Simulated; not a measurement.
# SrMn2As2 (P-3m1): equation of state

An exercise on one series of results from a longer session: the logs are not shown, and one member is left open.

Computed with an electronic-structure code (DFT PBE, scalar-relativistic, plane waves, PAW, unless a step's input says otherwise).

Spin polarisation is switched off on purpose; where the compound carries moments, volume, stiffness and gap are then not the real material's.

### The starting structure

The structure is trigonal, space group P-3m1 (No. 164). Conventional cell: a = 3.887 Å, b = 3.887 Å, c = 7.436 Å, α = 90.00°, β = 90.00°, γ = 120.00°. Sr (site symmetry -3m) has 6 As at 3.07 Å as nearest neighbours. Around Mn (site symmetry 3m) lie 4 As at 2.27 to 2.45 Å and 3 Mn at 2.59 Å. As (site symmetry 3m) has 4 Mn at 2.27 to 2.45 Å and 3 Sr at 3.07 Å as nearest neighbours.

Structure file:

```
CELL_PARAMETERS angstrom
3.88728 0.00000 0.00000
-1.94364 3.36648 0.00000
0.00000 0.00000 7.43627
ATOMIC_POSITIONS crystal
Sr 0.00000 0.00000 0.00000
Mn 0.66667 0.33333 0.41329
Mn 0.33333 0.66667 0.58671
As 0.66667 0.33333 0.71791
As 0.33333 0.66667 0.28209
```

An earlier run at PBE left this cell at 19.463 Å³/atom and -0.01 GPa (12×12×6 mesh).

Volume factors to run: 0.980, 1.020, 0.960, 1.040.

The first run:

input.yaml reads:

```yaml
crystal:
  lattice:
    - [3.8611851241, 0.0, 0.0]
    - [-1.9305925621, 3.3438844062, 0.0]
    - [0.0, 0.0, 7.3863559432]
  atoms:
    - { symbol: Sr, position: [0.0, 0.0, 0.0] }
    - { symbol: Mn, position: [0.6666666667, 0.3333333333, 0.4132863588] }
    - { symbol: Mn, position: [0.3333333333, 0.6666666667, 0.5867136412] }
    - { symbol: As, position: [0.6666666667, 0.3333333333, 0.7179112665] }
    - { symbol: As, position: [0.3333333333, 0.6666666667, 0.2820887335] }
basis:
  ecutwfc: 420
  ecutrho_ratio: 4
kpoints:
  mp_grid: { grid: [12, 12, 6] }
hamiltonian:
  xc: pbe
scf:
  occupations: { method: gaussian, width: 0.05 }
output:
  forces: true
  stress: true
  eigenvalues: true
relax:
  f_tol: 0.01
  max_steps: 40
  cell: { stress_tol: 0.1, fix: [volume] }
```

Command:

```console
dft run input.yaml --threads 1 --pin off --max-ram 2560MiB --backend cpu --events-out ev --progress --plain --runs-dir out
```

Steps of the session up to this table: Scaling the volume by 0.980; Scaling the volume by 1.020; Scaling the volume by 0.960; At 1.040 of the relaxed volume.

One of the session's tables, all rows but one given; the rest of the session is left out.

It belongs to the step «The fit». 

| volume (Å³/atom) | energy (meV/atom) | pressure (GPa) |
| --- | --- | --- |
| 18.684 | 8.52 | 3.72 |
| 19.074 | ? | ? |
| 19.463 | 0.00 | -0.01 |
| 19.852 | 2.04 | -1.63 |
| 20.241 | 7.77 | -3.06 |

Estimate the missing values for volume (Å³/atom) = 19.074.

Worked estimate for «energy (meV/atom)». A straight line through the neighbours (18.684, 8.52) and (19.463, 0.00) gives 8.52 + (0.00 − 8.52) × (19.074 − 18.684) / (19.463 − 18.684) = 4.25; a parabola fitted to 3 rows on both sides gives 2.15.

The run gave: energy (meV/atom): 1.94; pressure (GPa): 1.72. In «energy (meV/atom)» the line misses by +2.31 and the parabola by +0.21.

Cost: 5 of the runs behind this (inputs of 5 atoms) took 60 s to 2 min of wall time each (median 65 s), on one thread of Intel Xeon Platinum 8488C (Sapphire Rapids). The hosts were shared with other jobs. The program was a development build.
